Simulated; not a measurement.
System: Gd2O3, 5 atoms in the cell.

```
Gd O
1.0
     3.74000    0.00000    0.00000
    -1.87000    3.23894    0.00000
     0.00000    0.00000    5.88000
Gd O
2 3
Cartesian
  0.0000 2.1593 1.4700
  1.8700 1.0796 4.4100
  0.0000 0.0000 0.0000
  0.0000 2.1593 3.7926
  1.8700 1.0796 2.0874
```

All numbers below come from PBE, plane waves, PAW datasets (generated soft set 1).

Cutoff 420 eV; k-mesh 5×5×3 Γ-centred; Fermi–Dirac smearing of 0.05 eV; starting moments Gd1 7, Gd2 -7 μB; no spin–orbit coupling.

As given, the pressure is 1.94 GPa.

```json
{"atom": "Gd1", "Fx (eV/Å)": "0.000", "Fy (eV/Å)": "0.000", "Fz (eV/Å)": "-0.222", "moment (μB)": "6.77"}
{"atom": "Gd2", "Fx (eV/Å)": "0.000", "Fy (eV/Å)": "0.000", "Fz (eV/Å)": "0.222", "moment (μB)": "-6.77"}
{"atom": "O3", "Fx (eV/Å)": "0.000", "Fy (eV/Å)": "0.000", "Fz (eV/Å)": "0.000", "moment (μB)": "0.00"}
{"atom": "O4", "Fx (eV/Å)": "0.000", "Fy (eV/Å)": "0.000", "Fz (eV/Å)": "0.034", "moment (μB)": "0.00"}
{"atom": "O5", "Fx (eV/Å)": "0.000", "Fy (eV/Å)": "0.000", "Fz (eV/Å)": "-0.034", "moment (μB)": "0.00"}
```
Site moments are counted near each atom and needn't add up to the net moment.

Problem. The cell is scaled to 98 % of its volume at fixed fractional coordinates. What happens?

Solution. The pressure rises by 3.27 GPa to 5.21 GPa, a clamped-ion bulk modulus of about 162 GPa at this volume, and the free energy changes by +6.3 meV/atom.

| atom | Fx (eV/Å) | Fy (eV/Å) | Fz (eV/Å) | moment (μB) |
| --- | --- | --- | --- | --- |
| Gd1 | 0.000 | 0.000 | -0.383 | 6.76 |
| Gd2 | 0.000 | 0.000 | 0.383 | -6.76 |
| O3 | 0.000 | 0.000 | 0.000 | 0.00 |
| O4 | 0.000 | 0.000 | 0.016 | 0.00 |
| O5 | 0.000 | 0.000 | -0.016 | 0.00 |
Site moments are counted near each atom and needn't add up to the net moment.

The stress includes the program's correction for the finite plane-wave basis.

The cell is a model and need not be the structure known for this compound. With an open f shell the self-consistent state may not be the lowest one.
